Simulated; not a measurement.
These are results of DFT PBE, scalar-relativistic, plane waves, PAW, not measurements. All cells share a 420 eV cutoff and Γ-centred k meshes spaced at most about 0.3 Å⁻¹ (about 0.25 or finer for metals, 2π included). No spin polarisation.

These are static total energies at zero pressure.

Two relaxed structures of Be3C:

1.

```yaml
crystal:
  lattice:
    - [3.34010, 0.00000, 0.00000]
    - [0.00000, 3.34010, 0.00000]
    - [0.00000, 0.00000, 6.99485]
  atoms:
    - { symbol: Be, position: [0.50000, 0.00000, 0.17475] }
    - { symbol: Be, position: [0.50000, 0.00000, 0.82525] }
    - { symbol: Be, position: [0.00000, 0.50000, 0.32525] }
    - { symbol: Be, position: [0.00000, 0.50000, 0.67475] }
    - { symbol: Be, position: [0.00000, 0.00000, 0.00000] }
    - { symbol: Be, position: [0.00000, 0.00000, 0.50000] }
    - { symbol: C, position: [0.00000, 0.00000, 0.75000] }
    - { symbol: C, position: [0.00000, 0.00000, 0.25000] }
```

2.

```yaml
crystal:
  lattice:
    - [3.40900, 0.00000, 0.00000]
    - [0.00000, 3.40900, 0.00000]
    - [0.00000, 0.00000, 3.40900]
  atoms:
    - { symbol: Be, position: [0.50000, 0.00000, 0.00000] }
    - { symbol: Be, position: [0.00000, 0.50000, 0.00000] }
    - { symbol: Be, position: [0.00000, 0.00000, 0.50000] }
    - { symbol: C, position: [0.00000, 0.00000, 0.00000] }
```

Question: Which is lower in energy, and by how much?

Answer: Cell 1 is lower, by 112 meV/atom. Cell 1 has space group P4_2/mmc (No. 131), 9.8 Å³/atom and no gap on its mesh; cell 2 has the anti-ReO3 type, space group Pm-3m (No. 221), 9.9 Å³/atom and no gap. Even the lower one lies +0.23 eV/atom against the reference forms of the elements (uncorrected), so neither is stable at this level. In cell 1, around Be on a site of symmetry 2mm lie 2 C at 1.75 Å and 2 Be at 2.07 Å; Be on a site of symmetry mmm is surrounded by 2 C at 1.75 Å and 4 Be at 2.07 Å; C is surrounded by 6 Be at 1.75 Å. In cell 2, around Be lie 2 C at 1.70 Å and 8 Be at 2.41 Å; around C lie 6 Be at 1.70 Å. Origin: cell 1, invented, then shaken at random and relaxed again; cell 2, invented.

Cells relaxed within their symmetry can be saddle points.
